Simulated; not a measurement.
A trial cell of ErTl₂Cl₂, before relaxation:

```cif
data_structure
_symmetry_space_group_name_H-M 'P 1'
_symmetry_Int_Tables_number 1
_cell_length_a 4.0250
_cell_length_b 4.0250
_cell_length_c 10.0339
_cell_angle_alpha 90.000
_cell_angle_beta 90.000
_cell_angle_gamma 107.853
_cell_volume 154.73
loop_
_atom_site_label
_atom_site_type_symbol
_atom_site_fract_x
_atom_site_fract_y
_atom_site_fract_z
_atom_site_occupancy
Er1 Er 0.50000 0.50000 0.50000 1
Tl1 Tl 0.00000 0.00000 0.21407 1
Tl2 Tl 0.00000 0.00000 0.78593 1
Cl1 Cl 0.00000 0.00000 0.61294 1
Cl2 Cl 0.00000 0.00000 0.38706 1
```

Theory: DFT PBE, scalar-relativistic, plane waves, PAW, and for the lanthanide a 4f-in-core norm-conserving potential. Cutoff 770 eV, Gaussian smearing, Γ-centred meshes. Cell and atoms relax first on a coarse mesh, the cell is then made exact in the group found at 0.06 to 0.08 Å, and last on a converged mesh; the steps can't lower the symmetry of their start. No spin polarisation.

A guess keeps its type if space group and coordination stay and the shape of the cell changes little (axis ratios within about 15 %, angles within 6°); the volume may change.

**Question.** Will the relaxed cell still be of the starting type?

**Answer.** It doesn't keep its type. The symmetry goes from Cmmm (No. 65) to P4/mmm (No. 123). The volume per atom grows by 8.3 %, from 30.9 to 33.5 Å³. The shortest distance goes from 1.74 Å (Tl–Cl) to 2.81 Å (Er–Cl). Counting neighbours within 15 % of an atom's shortest distance, the start has Cl 1, Er 4, Tl 1 and the end Cl 5, Er 8, Tl 5. In detail, at the end Er has 8 Cl at 2.81 Å and 4 Er at 3.30 Å; Tl is surrounded by 5 Tl at 3.28–3.30 Å; Cl has 4 Er at 2.81 Å and 5 Cl at 3.15–3.30 Å.

```yaml
crystal:
  lattice:
    - [3.29740, 0.00000, 0.00000]
    - [0.00000, 3.29740, 0.00000]
    - [0.00000, 0.00000, 15.41601]
  atoms:
    - { symbol: Er, position: [0.50000, 0.50000, 0.50000] }
    - { symbol: Tl, position: [0.00000, 0.00000, 0.10636] }
    - { symbol: Tl, position: [0.00000, 0.00000, 0.89364] }
    - { symbol: Cl, position: [0.00000, 0.00000, 0.60227] }
    - { symbol: Cl, position: [0.00000, 0.00000, 0.39773] }
```

Formation energies are uncorrected and refer to the elements' standard structures at the same level (Cl₂ as a molecule).

**Question.** At what energy does it end?

**Answer.** −1.02 eV/atom.

The last run used a 10×10×2 mesh (in the run's order of axes) for its 5-atom cell and Gaussian smearing of 0.10 eV. Weakly bound directions are ill-defined at this level, which has no dispersion term. Spin–orbit coupling, which can matter for Tl, is left out. An odd number of valence electrons (the lanthanide is held trivalent, its 4f shell in the core) allows no gap without spin; another valence of the lanthanide, a larger cell or a magnetic state could open one. A structure relaxed within its symmetry needn't be a true minimum. Another cell of the same search, in P-3m1, lies 53 meV/atom lower, so this cell isn't the stable form at this level.

The lanthanide is trivalent by construction, without f bands, f moments or other valences. The reference runs of the other elements, and any phases without the lanthanide, used 420 eV, which shifts energies against them by under 10 meV/atom. The lanthanide's reference is the lowest of its hcp, dhcp and fcc cells.

Cost: 4 of the runs behind this (PBE cell relaxation; inputs of 5 atoms) took 81 s to 5.9 min of wall time each, on one thread of Arm Neoverse V2. Launch command: `dft run input.yaml --threads 1 --pin off --max-ram 2816MiB --backend cpu --events-out ev --progress --plain --runs-dir out`. The hosts were shared, so the times are rough. The program was a development build.
